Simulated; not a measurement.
Rolling up BAs: bending stiffness from tube energies

All numbers below come from an electronic-structure code, DFT PBE, scalar-relativistic, plane waves, PAW.

Cutoff 420 eV, Γ-centred meshes of like density (1×1×8 for the 20-atom cell), Gaussian smearing of 0.05 eV, energies at zero smearing and 0 K, each start's symmetry kept, no spin polarisation.

Tubes are rolled from the relaxed BAs monolayer (P-6m2, bond 1.95 Å, gap on the mesh 0.76 eV), with B inside where it is buckled; atoms and period are relaxed, and energies count from the flat sheet.

The flat sheet has 4.96 Å² an atom. The widest tube, (5,0), ends at a mean diameter of 5.56 Å and 124.6 meV/atom over the sheet.

**Question.** Take the bending stiffness from it and predict the energy of (4,0) (diameter 4.54 Å).

**Answer.** A thin elastic sheet bent to radius ρ stores D/2ρ² per area, so E = 2DS/d² per atom. The widest tube gives D = E d²/2S = 0.1246 × 5.56² / (2 × 4.96) = 0.39 eV. Then
| tube | d (Å) | 2DS/d² (meV/atom) | computed (meV/atom) | gap on mesh (eV) |
| --- | --- | --- | --- | --- |
| (5,0) | 5.56 | 124.6 | 124.6 | 0.24 |
| (4,0) | 4.54 | 186.9 | 190.1 | 0.05 |

The computed energies fall as d^-2.1. With the diameters of the rolled, unrelaxed sheet (5.39, 4.31 Å) the law would give 194.9 meV/atom, so the choice of diameter matters in narrow tubes. The 1/d² law holds within a tenth, so even these narrow tubes bend like a continuum sheet. The flat sheet's gap on its mesh is 0.76 eV.

Gaps under about 0.2 eV rest on few k points and may close between them.

Cost: 3 timed runs behind this (PBE cell relaxation; inputs of 2 to 20 atoms) took 3.5 s to 3.9 min of wall time each, on 4 threads of Arm Neoverse V1 or Intel Xeon 6975P-C (Granite Rapids). Launch command of the longest: `dft run input.yaml --threads 4 --pin off --max-ram 11264MiB --backend cpu --events-out ev --progress --plain --runs-dir out`. The hosts were shared, so the times are rough. The program was a development build.
